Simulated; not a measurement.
A crystal relaxed with r2SCAN in a plane-wave code has space group P3m1 (No. 156) and a = 3.293 Å, c = 8.140 Å.

| atom | site | x | y | z |
| --- | --- | --- | --- | --- |
| Xx | 1a | 0.0000 | 0.0000 | 0.9922 |
| Xx | 1c | 0.6667 | 0.3333 | 0.6774 |
| In | 1b | 0.3333 | 0.6667 | 0.3349 |
| N | 1c | 0.6667 | 0.3333 | 0.9162 |
| N | 1b | 0.3333 | 0.6667 | 0.6016 |
| N | 1a | 0.0000 | 0.0000 | 0.2277 |

The r2SCAN gap is direct at Γ: 0.80 eV. With HSE06 the gap is 1.57 eV and direct, at Γ. The PBE gap is direct at Γ: 0.48 eV. Meshes: r2SCAN 12×12×4, HSE06 6×6×2, PBE 12×12×4.

**Question.** Which element is Xx?
A. Al
B. Ga
C. B
D. Tl

**Answer.** B. Xx is Ga: InGa₂N₃ as one 6-atom ordering (P3m1) on the zincblende lattice. Ga is surrounded by 4 N at 1.92–2.00 Å; Ga is surrounded by 4 N at 1.94–2.00 Å; In is surrounded by 4 N at 2.09–2.17 Å; N is surrounded by 4 Ga at 1.94–2.00 Å; N is surrounded by 3 Ga at 2.00 Å and 1 In at 2.17 Å; N is surrounded by 1 Ga at 1.92 Å and 3 In at 2.09 Å.

The calculation is spin-unpolarised, and the structure need not be a phase that has been made.

Spin-orbit coupling is left out.

The meshes of the hybrids are coarse, so their gaps aren't converged to the digits shown.

Timing: 6 timed runs behind this (inputs of 6 atoms) needed 7.9 to 63 s of wall time each (median 53 s), on 4 threads of Arm Neoverse V1. Among them: PBE band structure, 7.9 s; r2SCAN single point, 13 s; r2SCAN relaxation, 53 s; HSE06 single point, 60 s. The times give a sense of scale, and aren't a controlled comparison. The hosts were shared, so the times are rough. The program was a development build.
